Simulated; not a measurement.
Ga₃S₂ polymorphs, one row open

Theory: DFT PBE, scalar-relativistic, plane waves, PAW. Settings: cutoff 420 eV, Γ-centred meshes spaced at most about 0.3 Å⁻¹, and about 0.25 Å⁻¹ or finer for metals (2π included), Gaussian smearing. No spin polarisation.

Temperature and zero-point effects are left out. Rows are sorted by volume; energies count from the lowest form computed. Coordination counts S atoms around Ga (those within 1.25 times the shortest such distance or 1.15 times the sum of covalent radii, 1.27 where that leaves under three; a plus sign parts nearer from farther groups; the shortest distance is added where it exceeds 1.18 times the sum of covalent radii; a slash parts the counts of unlike sites).

| row | form | source | atoms | coordination | V (Å³/atom) | gap on mesh (eV) | ΔE (meV/atom) |
| --- | --- | --- | --- | --- | --- | --- | --- |
| 1 | I4/mmm | invented | 5 | Ga 2/4+4 from 2.9 Å | 20.2 | 0 | 70 |
| 2 | P6/mmm | invented | 5 | Ga 2/12 from 3.7 Å | 20.3 | 0 | 250 |
| 3 | P-6m2 | invented | 5 | Ga 3/3+3 from 2.9 Å | 22.0 | 0 | 0 |
| 4 | Pn-3m | invented | 10 | Ga 4 from 2.7 Å | 25.0 | 0 | 16 |
| 5 | Pm-3m | invented | 5 | Ga 2 | 25.5 | 0 | ? |

The cell of row 5:

```yaml
crystal:
  lattice:
    - [5.03407, 0.00000, 0.00000]
    - [0.00000, 5.03407, 0.00000]
    - [0.00000, 0.00000, 5.03407]
  atoms:
    - { symbol: Ga, position: [0.00000, 0.50000, 0.50000] }
    - { symbol: Ga, position: [0.50000, 0.00000, 0.50000] }
    - { symbol: Ga, position: [0.50000, 0.50000, 0.00000] }
    - { symbol: S, position: [0.50000, 0.50000, 0.50000] }
    - { symbol: S, position: [0.00000, 0.00000, 0.00000] }
```

Problem. How far above the lowest form does the open row lie?

Solution. 0.37 eV/atom, which puts it above row 2, the highest in the table. Counting S atoms around Ga, row 5 has Ga 2 and the lowest form (row 3) has Ga 3/3+3 from 2.9 Å.

An observed structure of this formula, if there is one, may be missing.

In P-6m2, I4/mmm, P6/mmm, Pm-3m an odd number of electrons in the primitive cell allows no gap without spin; a larger cell or a magnetic state could open one. Cells relaxed within their symmetry can be saddle points. Some candidate types were left out of the draw beforehand, so a known form may be missing.

The open row's high energy fits its connectivity. The sulfur at the cube centre binds six gallium atoms octahedrally, but the one at the corner has its twelve gallium neighbours far beyond bonding distance. Half the sulfide ions thus gain little covalent bonding, and each gallium keeps only two close sulfur atoms in a line. Two-coordinate gallium alone doesn't settle the order, since I4/mmm also has such sites yet lies only 70 meV/atom up. Nor does density: the two most compact forms are both above P-6m2 and Pn-3m.

The composition is electron-rich: sulfide ions leave gallium with an average oxidation state below two, and the surplus electrons must go into Ga–Ga bonds, Ga 4s lone pairs or partly filled bands. The zero gap of Pn-3m, where the electron count is even, suggests that these high-symmetry frameworks don't localise them fully in bonds or lone pairs. Whether any of the forms would survive against separation into GaS and gallium isn't shown by energies relative to another Ga₃S₂ polymorph.
